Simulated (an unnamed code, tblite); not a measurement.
# CsBr with GFN1-xTB from a Python script

These are simulated results from tblite 0.8.0, not measurements. The cell was built from a prototype and was relaxed with r2SCAN in plane waves (unnamed code). Not every such cell is a known phase. All runs are without spin polarisation.

Space group Fm-3m (No. 225), cubic; conventional cell a = 7.314 Å, 48.91 Å³ an atom. Cs is surrounded by 6 Br at 3.66 Å; Br is surrounded by 6 Cs at 3.66 Å.

tblite solves periodic systems at the zone centre alone, so the script builds a cluster of 2×2×2 conventional cells (64 atoms), which folds in a coarse mesh of k points.

Input script:

```python
import json
from ase import Atoms
from ase.build import make_supercell
from ase.units import Bohr, GPa, Hartree
from tblite.interface import Calculator

atoms = Atoms(['Cs', 'Br'],
              cell=[[0.0, 3.656962, 3.656962], [3.656962, 0.0, 3.656962], [3.656962, 3.656962, 0.0]],
              scaled_positions=[[0.0, -0.0, -0.0], [0.5, 0.5, 0.5]],
              pbc=True)
cluster = make_supercell(atoms, [[-2, 2, 2], [2, -2, 2], [2, 2, -2]])
calc = Calculator('GFN1-xTB', cluster.numbers, cluster.positions / Bohr, lattice=cluster.cell[:] / Bohr, periodic=cluster.pbc)
calc.set('temperature', 0.02 / Hartree)
calc.set('max-iter', 150)
res = calc.singlepoint()
levels = res.get('orbital-energies') * Hartree
nv = round(res.get('orbital-occupations').sum() / 2)
cells = len(cluster) // len(atoms)
out = {'energy_per_cell': res.get('energy') * Hartree / cells, 'homo': levels[nv - 1], 'lumo': levels[nv],
       'stress': (-res.get('virial') * Hartree / cluster.get_volume() / GPa).tolist(), 'charges': res.get('charges')[:len(atoms)].tolist(), 'electrons': 2 * nv / cells}
json.dump(out, open('results.json', 'w'))
for key, value in out.items():
    print(key, value)
```

Command: `python run.py`.

The log:

```
------------------------------------------------------------
  cycle        total energy    energy error   density error
------------------------------------------------------------
      1     -135.1584156920  -1.3492350E+02   6.1040115E-01
      2     -42.92325236112   9.2235163E+01   4.0037137E-01
      3      13163.55613273   1.3206479E+04   3.2463046E+00
      4     -101.7733755591  -1.3265330E+04   1.6629567E-01
      5     -129.6264857570  -2.7853110E+01   8.5679447E-02
      6     -133.0754451581  -3.4489594E+00   1.0760802E-01
      7     -133.0455829044   2.9862254E-02   1.0302009E-01
      8     -132.9941776741   5.1405230E-02   1.0294790E-01
      9     -134.3554400845  -1.3612624E+00   1.0373215E-01
     10     -137.1176524390  -2.7622124E+00   1.1523128E-01
     11     -137.1305080696  -1.2855631E-02   5.3561413E-02
     12     -136.7459553025   3.8455277E-01   3.8245709E-02
     13     -136.9302130407  -1.8425774E-01   3.2296181E-02
     14     -137.1103313739  -1.8011833E-01   3.3025732E-02
     15     -137.0895341813   2.0797193E-02   1.3788835E-02
     16     -137.1171443033  -2.7610122E-02   2.5538287E-02
     17     -137.1964732243  -7.9328921E-02   5.7152927E-03
     18     -137.1636639051   3.2809319E-02   2.1749533E-02
     19     -137.1894401024  -2.5776197E-02   4.7746882E-03
     20     -137.1998134979  -1.0373396E-02   5.3655530E-03
     21     -137.1958057758   4.0077221E-03   3.8529313E-03
     22     -137.1983564532  -2.5506774E-03   1.9169076E-03
     23     -137.2000917234  -1.7352702E-03   1.1383431E-03
     24     -137.1971880400   2.9036834E-03   4.0795544E-03
     25     -137.2000041275  -2.8160876E-03   5.7436499E-04
     26     -137.1996040036   4.0012399E-04   2.7084644E-03
     27     -137.1997100368  -1.0603327E-04   1.9081084E-03
     28     -137.2001361197  -4.2608283E-04   6.6563516E-04
     29     -137.1999815850   1.5453467E-04   1.2364977E-03
     30     -137.2000408180  -5.9233061E-05   6.5933218E-04
     31     -137.2001419571  -1.0113909E-04   4.2234657E-04
     32     -137.2000933156   4.8641493E-05   7.2486495E-04
     33     -137.2001475960  -5.4280373E-05   1.6534169E-04
     34     -137.2001082150   3.9381064E-05   5.6819966E-04
     35     -137.2001435967  -3.5381703E-05   1.7694327E-04
     36     -137.2001462781  -2.6814886E-06   2.3010148E-04
     37     -137.2001484961  -2.2179159E-06   8.2692054E-05
     38     -137.2001475480   9.4801706E-07   1.0732524E-04
     39     -137.2001486986  -1.1505613E-06   3.7431340E-05
     40     -137.2001488172  -1.1856957E-07   3.0570443E-05
     41     -137.2001488211  -3.9314898E-09   2.7529827E-05
     42     -137.2001488409  -1.9789127E-08   3.2445609E-06
------------------------------------------------------------

energy_per_cell -116.66894414719368
homo 48.728707363423716
lumo 48.789170208798915
stress [[-3.326898734012309, -2.0008684961030705e-09, 1.3003769699470786e-09], [-2.000868494165049e-09, -3.3268987352333137, -6.702319567430849e-10], [1.3003769686132188e-09, -6.702319561258319e-10, -3.3268987178265146]]
charges [0.6714577081658759, -0.6733414351891557]
electrons 8.0
```

The cycle table is in hartree for the whole cluster, and the lines after it are in eV (the energy for one cell). The printed stress is in GPa and positive in compression, and the pressure is its mean diagonal.

GFN1-xTB gives a gap of 0.06 eV. On the same cell, plane-wave PBE (unnamed code, 6×6×6 k points and the special points) gives a gap of 4.35 eV and r2SCAN a gap of 4.91 eV; on shared hosts these took about 2.2 and 5.8 core-seconds on the 2-atom cell. Spin-orbit coupling, left out in all these runs, can cut or reorder the gap by tenths of an eV, up to about 1 eV with Pb or Bi. This method closes a gap that PBE finds, a failure in kind.

The same script was run on cells scaled at fixed shape and fractional coordinates:

| volume (Å³/atom) | energy (meV/atom) | pressure (GPa, positive in compression) | gap (eV) |
| --- | --- | --- | --- |
| 43.04 | -143.5 | -4.45 | 0.40 |
| 45.97 | -66.5 | -3.94 | 0.14 |
| 48.91 | 0.0 | -3.33 | 0.06 |
| 51.84 | 56.5 | -2.88 | 0.00 |
| 54.77 | 106.9 | -2.62 | 0.00 |

The minimum lies beyond the smallest of these volumes.

xTB was fitted mostly to molecules, and a small cluster samples few k points, so gaps, pressures and kinks along a curve can be far from a solid's.

Spin-orbit coupling is left out.
